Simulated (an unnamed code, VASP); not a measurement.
## LiTaO2: VASP beside the unnamed code

INCAR

```
PREC     = Accurate       # precision mode
ENCUT    = 600            # plane-wave cutoff, eV
EDIFF    = 1E-7           # SCF threshold, eV
ISMEAR   = 0              # smearing method
SIGMA    = 0.1            # smearing width, eV
LREAL    = False          # projectors in reciprocal space
LASPH    = True           # aspherical terms in the spheres
NELM     = 60             # most SCF steps
ALGO     = Normal         # electronic algorithm
ISIF     = 3              # what is computed and relaxed
LWAVE    = False          # write WAVECAR
LCHARG   = False          # write CHGCAR
GGA      = PE             # functional
IBRION   = 2              # ionic algorithm
NSW      = 90             # ionic steps
EDIFFG   = -0.04          # ionic threshold
```

The input KPOINTS:

```
Automatic mesh
0
Gamma
  6 6 4
```

File POSCAR:

```
LiTaO2
1.0
    3.8354486200      0.0000000000      0.0000000000
   -1.9177243100      3.3215959400      0.0000000000
    0.0000000000      0.0000000000      5.3274536100
Li Ta O
1 1 2
Direct
    0.0000000000      0.0000000000      0.5000000000
    0.0000000000      0.0000000000      0.0000000000
    0.6666666700      0.3333333300      0.2935223700
    0.3333333300      0.6666666700      0.7064776300
```

Input for the unnamed code:

```yaml
crystal:
  lattice:
    - [3.83544862, 0.0, 0.0]
    - [-1.91772431, 3.32159594, 0.0]
    - [0.0, 0.0, 5.32745361]
  atoms:
    - { symbol: Li, position: [0.0, 0.0, 0.5] }
    - { symbol: Ta, position: [0.0, 0.0, 0.0] }
    - { symbol: O, position: [0.66666667, 0.33333333, 0.29352237] }
    - { symbol: O, position: [0.33333333, 0.66666667, 0.70647763] }
basis:
  ecutwfc: 420
kpoints:
  mp_grid: { grid: [6, 6, 4] }
hamiltonian:
  xc: pbe
scf:
  occupations: { method: gaussian, width: 0.1 }
  lower_state_search: "off"
output:
  forces: true
  stress: true
  eigenvalues: true
relax:
  adjacent_minimum: "off"
  f_tol: 0.04
  max_steps: 70
  cell: { stress_tol: 0.4 }
```

Alike in both runs: task relaxation of cell and atoms; functional PBE; k mesh 6 × 6 × 4; occupations gaussian, width 0.1 eV; no spin polarisation.

|  | VASP | unnamed code |
| --- | --- | --- |
| version | VASP 6.6.1 | unnamed code |
| potentials or method | VASP PAW PBE potentials, release 64 (Li_sv, Ta_pv, O) | scalar-relativistic, plane waves, PAW |
| plane-wave cutoff (eV) | 600 | 420 |
| valence electrons in the cell | 26 | 28 |

```tsv
	VASP	unnamed code	unnamed code less VASP
gap on the k mesh at the Fermi level, each at its own relaxed structure (eV)	none	none	-
relaxed volume (Å³/atom)	9.83	9.83	0.000
relaxed cell length with the largest relative difference (Å)	5.553	5.563	+0.0095
energy change over the relaxation (meV/atom)	-1944	-1948	-4.0
```

A gap of «none» marks a metal or a gap that the smearing closes. The two sets of potentials don't hold the same shells in valence.

Caveats: the cutoff is under 1.25 times the usual one of these potentials, so pressure, stress and relaxed cells hold a basis-set (Pulay) error (VASP); the volume moved by over 15 % (VASP). Spin-orbit coupling is left out, which matters for the levels of Ta.

How long it took:

- unnamed code: 25 s of wall time on 1 thread of an Arm Neoverse V1, started by `dft run input.yaml --threads 1 --pin off --max-ram 2048MiB --backend cpu --events-out ev --progress --plain --runs-dir out`.

Each run was timed once on a shared host, so it is rough. The unnamed code's time covers its whole relaxation, of 13 steps. The unnamed code was a development build. These times show the scale of the cost.
